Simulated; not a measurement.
Theory: DFT PBE, scalar-relativistic, plane waves, PAW. Settings: cutoff 420 eV, Γ-centred meshes spaced at most about 0.3 Å⁻¹, and about 0.25 Å⁻¹ or finer for metals (2π included), Gaussian smearing. No spin polarisation.

All energies are static (0 K, no zero-point motion).

**Question.** Order these relaxed structures of Ca3Sn3N2 by energy, lowest first, with the energy over the lowest of them.
A.

```xyz
8
Lattice="5.2879 0.0000 0.0000 0.0000 5.3661 0.0000 0.0000 0.0000 7.2787" Properties=species:S:1:pos:R:3 pbc="T T T"
Ca    0.0000    2.6830    3.6394
Ca    2.6439    0.0000    0.0000
Ca    2.6439    0.0000    3.6394
Sn    2.6439    2.6830    5.4658
Sn    2.6439    2.6830    1.8129
Sn    0.0000    2.6830    0.0000
N     0.0000    0.0000    4.2405
N     0.0000    0.0000    3.0382
```

B.

```xyz
8
Lattice="3.6099 0.0000 0.0000 -1.8050 3.1263 0.0000 0.0000 0.0000 16.0190" Properties=species:S:1:pos:R:3 pbc="T T T"
Ca    0.0000    0.0000    0.0000
Ca    1.8050    1.0421    2.6106
Ca    0.0000    2.0842   13.4084
Sn    0.0000    2.0842    5.6029
Sn    0.0000    0.0000    8.0095
Sn    1.8050    1.0421   10.4161
N     1.8050    1.0421   14.4577
N     0.0000    2.0842    1.5613
```

C.

```xyz
8
Lattice="3.6773 0.0000 0.0000 0.0000 3.6773 0.0000 0.0000 0.0000 13.2456" Properties=species:S:1:pos:R:3 pbc="T T T"
Ca    0.0000    0.0000    0.0000
Ca    1.8387    1.8387   10.7803
Ca    1.8387    1.8387    2.4653
Sn    0.0000    0.0000    8.6830
Sn    0.0000    0.0000    4.5626
Sn    1.8387    1.8387    6.6228
N     0.0000    0.0000   10.8587
N     0.0000    0.0000    2.3869
```

**Answer.** B (0 meV/atom), C (82 meV/atom), A (193 meV/atom). Forms: B P-3m1; C P4/mmm; A Pmmm. Counting Ca or Sn atoms around N (for each partner element, those within 1.25 times its shortest distance or 1.15 times the sum of covalent radii, where it is the nearest in units of that sum or under 1.3): B has N 6; C has N 6; A has N 4. A holds N–N pairs (shortest 1.20 Å) (bonds between like non-metal atoms; other contacts aren't counted). All come from invented guesses.

Cells relaxed within their symmetry can be saddle points. Some types were kept out of the candidates beforehand, so the set may lack a known form.
